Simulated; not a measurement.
Runs of the program on TiTe. The structure is cubic, space group Fm-3m (No. 225). Conventional cell: a = 6.100 Å, b = 6.100 Å, c = 6.100 Å, α = 90.00°, β = 90.00°, γ = 90.00°. Ti (site symmetry m-3m) has 6 Te at 3.05 Å as nearest neighbours. Te (site symmetry m-3m) is surrounded by 6 Ti at 3.05 Å. The cell comes from a database or a generator and needn't be the stable form of this composition.

```tsv
task	level	U	cell	cutoff (eV)	hubbard projectors	double counting	gap on the mesh (eV)	pressure (GPa)	relaxed volume (Å³/atom)
single point	r2SCAN+U	Ti d U = 6 eV	as given	500	ortho-atomic (the default)	fll (the default)	none	-6.3	-
single point	r2SCAN+U	Ti d U = 2 eV	as given	500	ortho-atomic (the default)	fll (the default)	none	(c)	-
relaxation of cell and atoms	BLYP+D3(BJ)	-	relaxed	420	-	-	none	0.0	21.40
relaxation of cell and atoms	BLYP+D4	-	relaxed	420	-	-	none	0.0	22.54
single point	r2SCAN+U	Ti d U = 3 eV	as given	500	ortho-atomic (the default)	fll (the default)	none	(a)	-
single point	r2SCAN+U	Ti d U = 4 eV	as given	500	ortho-atomic (the default)	fll (the default)	none	-8.1	-
single point	r2SCAN+U	Ti d U = 8 eV	as given	500	ortho-atomic (the default)	fll (the default)	none	-4.6	-
relaxation of cell and atoms	BLYP	-	relaxed	420	-	-	none	0.0	(b)
```

Alike in all rows: potentials or basis built-in PAW; no spin polarisation; k mesh 8 × 8 × 8; smearing fermi-dirac 0.05 eV.

Question: Estimate the missing entries.

Answer: (a) -8.9; (b) 24.14; (c) -9.7.

Caveats: the PAW data sets come from PBE, with cores solved anew for the run's functional, which leaves a small shift of forces and pressure; U without spin polarisation on a metal has little footing (some runs); the U is typed as a test and isn't derived for this compound (some runs); the plane-wave basis is chosen anew once the cell has moved, so the energies of steps on either side of that aren't comparable (some runs); the volume moved by over 15 % (some runs); pairwise dispersion overbinds metals, which lowers pressure and volume (some runs).

A k mesh can miss the band edges, and the runs leave out spin-orbit coupling on Te.

A gap of «none» marks a metal or a gap under the smearing width.

Runs at the PBE level aren't shown here.

Wall-clock times with 2 atoms in the input: r2SCAN+U single point (5 runs), 5 to 6 s each; BLYP cell relaxation, 7.3 s; BLYP+D4 cell relaxation, 8.6 s; BLYP+D3(BJ) cell relaxation, 8.9 s. They ran on 2 threads of Arm Neoverse V1. Launch command: `dft run input.yaml --threads 2 --pin off --max-ram 5632MiB --backend cpu --events-out ev --progress --plain --runs-dir out`. Each time covers all that its run computed. The hosts were shared, and the program was a development build.
